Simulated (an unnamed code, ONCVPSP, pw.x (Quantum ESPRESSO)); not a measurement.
**From atom to crystal: ONCV potential for tungsten**

* Element: W
* Generator: ONCVPSP 4.0.1.1 (patched build)
* Type: optimised norm-conserving Vanderbilt (ONCV)
* Functional: PBEsol
* Relativity: scalar-relativistic
* Frozen core: [Kr] 4d10 4f14
* Valence charge: 14
* Reference configuration: 5s2 5p6 5d4 6s2
* Partial waves: 5s+6s: rc 2.34 bohr, ncon 4, nbas 8, qcut 5.7 1/bohr, 3 projectors, debl 2.7 Ha; 5p: rc 1.88 bohr, ncon 4, nbas 7, qcut 10.4 1/bohr, 3 projectors, debl 1.5 Ha; 5d: rc 3.24 bohr, ncon 5, nbas 10, qcut 5.8 1/bohr, 2 projectors, debl 3.3 Ha
* Local potential: polynomial inside 1.68 bohr (lpopt 5, dvloc0 4 Ha)
* Core correction: none

In the p channel the program set the typed energies aside and used -1.588, 0.250, 1.750 Ha.

Atomic tests: cutoffs needed: 24 Ha and 30 Ha (the cutoffs (Ha) at which the residual kinetic energy of the hardest occupied pseudo-wave falls to 1 and 0.1 mHa per electron); ghost test: no bound ghost flagged; GHOST(+) flags only above 600 eV; largest excitation error: -17 meV (all-electron minus pseudo) for 5s2 5p6 5d3 6s0, out of 4 test configurations.

Crystal test: bcc W in pw.x 7.5, no spin, 15³ k-points, Fermi–Dirac smearing 0.01 Ry, cutoffs 75/300 Ry. The reference is all-electron LAPW (unnamed code) with the same functional, mesh and smearing; V0 and B0 come from Birch–Murnaghan fits to the pressures at five volumes. Errors are pseudo minus all-electron; Δ is the rms difference of the E(V) curves that follow from these fits, minima aligned, over ±6 % about the mean V0. Mesh and smearing are coarse, so the numbers serve the comparison and aren't converged zero-temperature values; the lattice is a test structure that the element need not adopt.

All-electron: a0 = 3.155 Å (V0 = 15.70 Å³/atom), B0 = 321.1 GPa.

Problem. How far does the potential miss the all-electron equation of state?

Solution. mean pressure error (GPa): -1.46; a0 (Å): 3.150; a0 error (%): -0.15; B0 error (%): -1.0; Δ (meV/atom): 5.0. The largest radius (3.24 bohr) exceeds half the bond length (2.58 bohr), so the spheres overlap, which is one possible source of error among others.

| V (Å³/atom) | P all-electron (GPa) | P pseudo (GPa) |
| --- | --- | --- |
| 14.903 | 18.56 | 16.59 |
| 15.295 | 8.81 | 7.13 |
| 15.687 | 0.22 | -1.20 |
| 16.079 | -7.35 | -8.56 |
| 16.471 | -14.00 | -15.04 |

Problem. At the middle volume, how do free energy and pressure move when the wave cutoff is lowered (ecutrho kept at four times it)?

Solution.

| cutoff (Ry) | shift of F (meV/atom) | shift of P (GPa) |
| --- | --- | --- |
| 34 | +1726.0 | -42.65 |
| 45 | +385.3 | -18.74 |
| 60 | +22.7 | -1.97 |

Input at the middle volume:

```
&control
  calculation='scf', prefix='x', pseudo_dir='./', outdir='./tmp', tstress=.true., disk_io='low'
/
&system
  ibrav=0, nat=1, ntyp=1, ecutwfc=75, ecutrho=300, nbnd=15,
  occupations='smearing', smearing='fd', degauss=0.01
/
&electrons
  conv_thr=1e-09, mixing_beta=0.4, electron_maxstep=70
/
ATOMIC_SPECIES
W 1.0 W.UPF
CELL_PARAMETERS angstrom
  -1.57698163 1.57698163 1.57698163
  1.57698163 -1.57698163 1.57698163
  1.57698163 1.57698163 -1.57698163
ATOMIC_POSITIONS crystal
W 0.0000 0.0000 0.0000
K_POINTS automatic
15 15 15 0 0 0
```

```bash
pw.x < W.scf.in > W.scf.out
```

Lines of the output:

```
Message from routine setup:
     using ibrav=0 with symmetry is DISCOURAGED, use correct ibrav instead
     lattice parameter (alat)  =       5.1616  a.u.
     unit-cell volume          =     105.8611 (a.u.)^3
     number of electrons       =        14.00
     number of Kohn-Sham states=           15
     kinetic-energy cutoff     =      75.0000  Ry
     charge density cutoff     =     300.0000  Ry
     scf convergence threshold =      1.0E-09
     Exchange-correlation= PBESOL
     number of k points=   120  Fermi-Dirac smearing, width (Ry)=  0.0100
     iteration #  1     ecut=    75.00 Ry     beta= 0.40
     total energy              =    -137.08848492 Ry
     estimated scf accuracy    <       0.03551346 Ry
     iteration #  2     ecut=    75.00 Ry     beta= 0.40
     total energy              =    -137.08797088 Ry
     estimated scf accuracy    <       0.00636084 Ry
     iteration #  3     ecut=    75.00 Ry     beta= 0.40
     total energy              =    -137.08871832 Ry
     estimated scf accuracy    <       0.00031386 Ry
     iteration #  4     ecut=    75.00 Ry     beta= 0.40
     total energy              =    -137.08873137 Ry
     estimated scf accuracy    <       0.00000507 Ry
     iteration #  5     ecut=    75.00 Ry     beta= 0.40
     total energy              =    -137.08873262 Ry
     estimated scf accuracy    <       0.00000020 Ry
     iteration #  6     ecut=    75.00 Ry     beta= 0.40
     total energy              =    -137.08873264 Ry
     estimated scf accuracy    <          1.0E-09 Ry
     iteration #  7     ecut=    75.00 Ry     beta= 0.40
     the Fermi energy is    22.5789 ev
!    total energy              =    -137.08873264 Ry
     estimated scf accuracy    <          6.8E-10 Ry
     smearing contrib. (-TS)   =      -0.00219345 Ry
     The total energy is F=E-TS. E is the sum of the following terms:
     one-electron contribution =     -18.38861218 Ry
     hartree contribution      =      16.10807902 Ry
     xc contribution           =     -15.12906227 Ry
     ewald contribution        =    -119.67694376 Ry
     convergence has been achieved in   7 iterations
          total   stress  (Ry/bohr**3)                   (kbar)     P=      -12.03
```

The run at the middle volume (120 k-points, 7 iterations) took about 40 s on one core of a shared host (Neoverse-N1, 64 threads, 126 GiB, load 42).
